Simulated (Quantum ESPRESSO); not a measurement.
An input for Quantum ESPRESSO 7.5 (SiOs):

File run.py:

```python
import numpy as np
from ase.calculators.espresso import Espresso, EspressoProfile
from ase.io import read

atoms = read('POSCAR')

input_data = {
    'control': {'calculation': 'scf', 'prefix': 'pwscf', 'outdir': './tmp', 'tprnfor': True, 'tstress': True, 'disk_io': 'nowf'},
    'system': {'ecutwfc': 55.0, 'ecutrho': 440.0, 'nbnd': 28, 'input_dft': 'revpbe', 'occupations': 'smearing', 'smearing': 'marzari', 'degauss': 0.01, 'vdw_corr': 'grimme-d3', 'dftd3_version': 4},
    'electrons': {'conv_thr': 8e-10, 'electron_maxstep': 50, 'mixing_beta': 0.5},
}
pseudopotentials = {'Os': 'Os_pbe_v1.2.uspp.F.UPF', 'Si': 'Si.pbe-n-rrkjus_psl.1.0.0.UPF'}
profile = EspressoProfile(command='pw.x', pseudo_dir='pseudo')
dft = Espresso(profile=profile, input_data=input_data, pseudopotentials=pseudopotentials, kpts=(8, 8, 8), koffset=(0, 0, 0))
atoms.calc = dft

from ase.eos import EquationOfState
from ase.units import GPa
cell, v, e = atoms.cell.copy(), [], []
for x in [0.94, 0.96, 0.98, 1.0, 1.02, 1.04, 1.06]:
    atoms.set_cell(cell * x ** (1 / 3), scale_atoms=True)
    v.append(atoms.get_volume() / len(atoms))
    e.append(atoms.get_potential_energy() / len(atoms))
    print(f'V {v[-1]:.6f} A^3/atom  E {e[-1]:.8f} eV/atom')
v0, e0, b0 = EquationOfState(v, e, eos='birchmurnaghan').fit()
print(f'V0 {v0:.5f} A^3/atom  E0 {e0:.6f} eV/atom  B0 {b0 / GPa:.2f} GPa')
```

Contents of POSCAR:

```
SiOs
1.0
    0.0000000000      3.0659787900      3.0659787900
    3.0659787900      0.0000000000      3.0659787900
    3.0659787900      3.0659787900      0.0000000000
Si Os
2 2
Direct
    0.0000000000      0.0000000000      0.0000000000
    0.2500000000      0.2500000000      0.2500000000
    0.5000000000      0.5000000000      0.5000000000
    0.7500000000      0.7500000000      0.7500000000
```

Potentials or basis: SSSP 1.3 efficiency PBE.

Launch:

```bash
$ OMP_NUM_THREADS=1 python run.py
```

Problem. How does this run end?

Solution. The run stopped without a result. It printed:

Output:

```text
Traceback (most recent call last):
  File "<dir>", line 23, in <module>
  File "ase/atoms.py", line 1971, in get_potential_energy
  File "ase/abc.py", line 25, in get_potential_energy
  File "ase/calculator.py", line 517, in get_property
  File "ase/genericfileio.py", line 336, in calculate
  File "ase/espresso.py", line 86, in execute
  File "ase/genericfileio.py", line 104, in run
  File "python3.12/subprocess.py", line 413, in check_call
subprocess.CalledProcessError: Command '['pw.x', '-in', 'espresso.pwi']' returned non-zero exit status 1.
```

espresso.pwo:

```text
This program is part of the open-source Quantum ESPRESSO suite
     for quantum simulation of materials; please cite
         "P. Giannozzi et al., J. Phys.:Condens. Matter 21 395502 (2009);
         "P. Giannozzi et al., J. Phys.:Condens. Matter 29 465901 (2017);
         "P. Giannozzi et al., J. Chem. Phys. 152 154105 (2020);
     in publications or presentations arising from this work. More details at

Warning: card &CELL ignored
Warning: card &FCP ignored
Warning: card &RISM ignored

 %%%%%%%%%%%%%%%%%%%%%%%%%%%%%%%%%%%%%%%%%%%%%%%%%%%%%%%%%%%%%%%%%%%%%%%%%%%%%%
     Error in routine  set_occupations (1):
      smearing marzari unknown
 %%%%%%%%%%%%%%%%%%%%%%%%%%%%%%%%%%%%%%%%%%%%%%%%%%%%%%%%%%%%%%%%%%%%%%%%%%%%%%

     stopping ...
```

Time and hardware: the revPBE+D3(BJ) equation of state behind this (4 atoms in its input) lasted 0.62 s of wall time on one thread of Intel Xeon Platinum 8259CL (Skylake/Cascade Lake). The host was shared with other jobs.
